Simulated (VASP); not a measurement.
A run of VASP 6.6.1 is set up as follows.

File INCAR:

```
SYSTEM = KI
PREC = Accurate ; ENCUT = 500
EDIFF = 1E-6 ; ISMEAR = 0
SIGMA = 0.01 ; LREAL = .FALSE.
LASPH = .TRUE. ; NELM = 120
ALGO = Normal ; ISIF = 2
LWAVE = .FALSE. ; LCHARG = .TRUE.
LELF = .TRUE. ; LVHAR = .TRUE.
NBANDS = 15 ; GGA_COMPAT = .FALSE.
```

The input KPOINTS:

```
Automatic mesh
0
G
  6 6 6
  0 0 0
```

Contents of POSCAR:

```
KI
1.0
    0.0000000000      3.4114965811      3.4114965811
    3.4114965811      0.0000000000      3.4114965811
    3.4114965811      3.4114965811      0.0000000000
K I
1 1
Direct
    0.0000000000      0.0000000000      0.0000000000
    0.5000000000      0.5000000000      0.5000000000
```

Potentials or basis: VASP PAW LDA potentials, release 64 (K_sv, I).

Launch:

```sh
$ cat potpaw_LDA.64/K_sv/POTCAR potpaw_LDA.64/I/POTCAR > POTCAR
$ mpirun -np 1 vasp_std > vasp.out
```

(1) What does it give for the band gap on the k mesh?

(2) What does it give for the pressure?

## Answers

(1) 3.87 eV.

(2) 0.0 GPa.

Caveat: spin-orbit coupling is left out, which moves the levels of the heavy elements.

**Measured values to compare with.**

From a printed reference work, monograph, for a bulk crystal of KI: band gap 6.32 eV.

Against the measured gap of KI, 6.32 eV (a printed reference work, monograph), the calculated 3.87 eV is off by -2.45 eV. Spin-orbit coupling on I is left out. The value is that of LDA, without temperature or zero-point motion. Semilocal functionals fall short of measured gaps as a rule.

The LDA single point behind this (2 atoms in its input) took 15 s of wall time on one MPI rank of Intel Xeon 8481C. The host was shared with other jobs, which can slow a run.
